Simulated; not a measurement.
Theory: DFT PBE, scalar-relativistic, plane waves, PAW. All cells share a 420 eV cutoff and Γ-centred k meshes spaced at most about 0.3 Å⁻¹ (about 0.25 or finer for metals, 2π included). No spin polarisation.

The zero of energy is the elements' standard structures at the same level (O₂ as a molecule); no fitted shifts are applied.

Temperature and zero-point effects are left out. Larger cells and other orderings weren't all tried, so the list isn't exhaustive.

A search for In₆GeO gave 7 distinct relaxed structures. Coordination counts Ge or In atoms around O (for each partner element, those within 1.25 times its shortest distance or 1.15 times the sum of covalent radii, where it is the nearest in units of that sum or under 1.3; the shortest distance is added where it is long for a bond). Cells relaxed within their symmetry can be saddle points.

Question: What is the best candidate for In₆GeO?

Answer: The one with space group Cm (No. 8), reached from: a relaxed cell, shaken at random and relaxed again. It has a = 7.106 Å, b = 10.615 Å, c = 6.299 Å, β = 123.5°, 24.8 Å³/atom, no gap on the mesh. Around In on a site of symmetry m lie 1 O at 2.25 Å, 1 Ge at 2.89 Å, 2 In at 3.15 Å, 8 In at 3.47–3.82 Å and 1 Ge at 3.48 Å; around In on a second site of symmetry m lie 1 O at 2.24 Å, 1 Ge at 2.92 Å, 2 In at 3.10 Å and 6 In at 3.47–3.67 Å; around Ge lie 6 In at 2.89–3.04 Å; O is surrounded by 4 In at 2.24–2.25 Å, 2 Ge at 3.57–3.63 Å and 4 In at 3.72–3.78 Å; 2 more sites not described. Its energy over the elements is −0.20 eV/atom. Whether it is stable depends on the other phases of the system, which aren't compared here. An observed structure of this formula, if there is one, may be missing.

```yaml
crystal:
  lattice:
    - [3.55294, -5.30761, 0.00000]
    - [3.55294, 5.30761, 0.00000]
    - [-3.47774, 0.00000, 5.25178]
  atoms:
    - { symbol: In, position: [0.87570, 0.87570, 0.30162] }
    - { symbol: In, position: [0.46079, 0.46079, 0.62826] }
    - { symbol: In, position: [0.15855, 0.49738, 0.03840] }
    - { symbol: In, position: [0.49738, 0.15855, 0.03840] }
    - { symbol: In, position: [0.54735, 0.00269, 0.54420] }
    - { symbol: In, position: [0.00269, 0.54735, 0.54420] }
    - { symbol: Ge, position: [0.95221, 0.95221, 0.89668] }
    - { symbol: O, position: [0.50125, 0.50125, 0.00690] }
```

Question: How much higher is the C2 structure with 24.3 Å³/atom and coordination O 6 (reached from: a cell proposed by chemical analogy)?

Answer: 60 meV/atom. It has no gap on its mesh.

Question: How much higher is the R-3 structure with 24.0 Å³/atom and coordination O 6 from 2.5 Å (reached from: CaPtF6 type (R-3))?

Answer: 80 meV/atom. It has no gap on its mesh.
